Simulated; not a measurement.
All numbers below come from an electronic-structure code, DFT PBE, scalar-relativistic, plane waves, PAW. Settings of the last relaxation (12-atom cell): 420 eV, 10×8×6 k points, Gaussian smearing of 0.10 eV, collinear spin.

Formation energies are uncorrected and count from the elements' standard states at the same level.

Question: Find a candidate orthorhombic metal that holds Ge and 2 more elements, with a formation energy near −0.13 eV/atom, a density near 7.47 g/cm³ and a net moment near 0.6 μB per atom, in a cell of 12 atoms.

Answer: Fe5CoGe6, space group Pmmm (No. 47). Fe on a site of symmetry mmm is surrounded by 4 Fe at 2.47 Å and 6 Ge at 2.47–2.49 Å; around Fe on a site of symmetry m lie 6 Ge at 2.46–2.52 Å, 3 Fe at 2.46–2.48 Å and 1 Co at 2.52 Å; Co has 6 Ge at 2.46–2.47 Å and 4 Fe at 2.52 Å; Ge on a site of symmetry mmm has 2 Co at 2.47 Å and 4 Fe at 2.52 Å; 3 more sites not described.

```cif
data_structure
_symmetry_space_group_name_H-M 'P 1'
_symmetry_Int_Tables_number 1
_cell_length_a 4.0256
_cell_length_b 4.9363
_cell_length_c 8.6581
_cell_angle_alpha 90.000
_cell_angle_beta 90.000
_cell_angle_gamma 90.000
_cell_volume 172.05
loop_
_atom_site_label
_atom_site_type_symbol
_atom_site_fract_x
_atom_site_fract_y
_atom_site_fract_z
_atom_site_occupancy
Fe1 Fe 0.00000 0.00000 0.50000 1
Fe2 Fe 0.00000 0.25075 0.25366 1
Fe3 Fe 0.00000 0.74925 0.74634 1
Fe4 Fe 0.00000 0.74925 0.25366 1
Fe5 Fe 0.00000 0.25075 0.74634 1
Co1 Co 0.00000 0.50000 0.00000 1
Ge1 Ge 0.00000 0.00000 0.00000 1
Ge2 Ge 0.00000 0.50000 0.50000 1
Ge3 Ge 0.50000 0.00000 0.33091 1
Ge4 Ge 0.50000 0.50000 0.83609 1
Ge5 Ge 0.50000 0.50000 0.16391 1
Ge6 Ge 0.50000 0.00000 0.66909 1
```

- Volume per atom: 14.34 Å³
- Density: 7.47 g/cm³
- Energy over the elements: −0.13 eV/atom
- Gap on the 10×8×6 mesh of the 12-atom cell: 0 eV (a metal)
- Net moment per atom: 0.57 μB
- Moment by site: Fe 1.7, 1.4 (×4) μB

The cell was found from a structure generator's guess, not taken from experiment. Other answers may fit too; this one was computed.

The magnetic state reached may not be the lowest. A structure relaxed within its symmetry needn't be a true minimum. Site moments count only spheres around the atoms; the net moment includes the space between them.

Wall time of the runs with 12 atoms in the input, where recorded: PBE single point, 47 s; PBE cell relaxation (2 runs), 3.2 to 15 min each. They ran on 4 threads of Intel Xeon at 2.5 GHz (Skylake/Cascade Lake). Launch command: `dft run input.yaml --threads 4 --pin off --max-ram 8192MiB --backend cpu --events-out ev --progress --plain --runs-dir out`. This isn't a like-for-like benchmark. The hosts were shared, and the program was a development build.
